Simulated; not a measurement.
# AlB2-type LaCu₂: a workflow

**The experiment.** The Crystallography Open Database holds a cell as deposited of hexagonal LaCu2 (space group P6/mmm), temperature not stated (1977): a, c = 4.345, 3.819 Å, 20.81 Å³/atom.

The computed numbers are results of PBEsol, scalar-relativistic (no spin polarisation) in a plane-wave PAW code at 420 eV, 10×10×8 k-mesh, Gaussian smearing of 0.05 eV. The datasets are the program's generated set soft_2.

The start was a prototype's sites filled with these elements; the Crystallography Open Database holds the compound in this structure.

The start, 1 % over the database's volume:

```
La Cu
1.0
     4.06304    0.00000    0.00000
    -2.03152    3.51869    0.00000
     0.00000    0.00000    4.39930
La Cu
1 2
Cartesian
  0.0000 0.0000 0.0000
  0.0000 2.3458 2.1997
  2.0315 1.1729 2.1997
```

The steps in volume:

| run | level | k-mesh | kind | V (Å³/atom) | P (GPa) | E − E(final) (meV/atom) | gap on the mesh (eV) |
| --- | --- | --- | --- | --- | --- | --- | --- |
| 1 | PBEsol | 10×10×8 | cell and atoms relaxed | 19.86 | 0.0 | 0.0 | metal |

The final structure (symmetry read at 0.01 Å). Symmetry: P6/mmm, No. 191, hexagonal system. Conventional cell: a = 4.250 Å, b = 4.250 Å, c = 3.809 Å, α = 90.00°, β = 90.00°, γ = 120.00°. Around La (site symmetry 6/mmm) lie 12 Cu at 3.11 Å. Around Cu (site symmetry -6m2) lie 3 Cu at 2.45 Å. (Neighbours are counted to 15 % beyond the shortest distance.)

At the final geometry the gap, band path included, is zero (metallic). The equation of state gives B0 = 74 GPa. Against the elements' standard states, run alike and uncorrected, the formation energy is -0.17 eV/atom. The runs in the table took roughly 1.8 core-minutes.

**What lies behind the numbers.**

The calculation's cell holds 49 valence electrons, an odd number. Without magnetic order each band takes two, so one stays part-filled and the crystal must be a metal. (Only strong correlation, outside this picture, could make a Mott insulator of it.)

**Against experiment.** PBEsol gives 4.250, 3.809 Å and 19.86 Å³/atom, −4.6 % in volume (−1.5 % in length) from the database's cell. The axes miss by −2.2 %, −0.3 %. That is a large miss for PBEsol, or the entry is off.

The equation of state has an unusual shape (B0′ outside 2.8 to 7.5), so B0 is less sure. These numbers lack spin–orbit coupling.
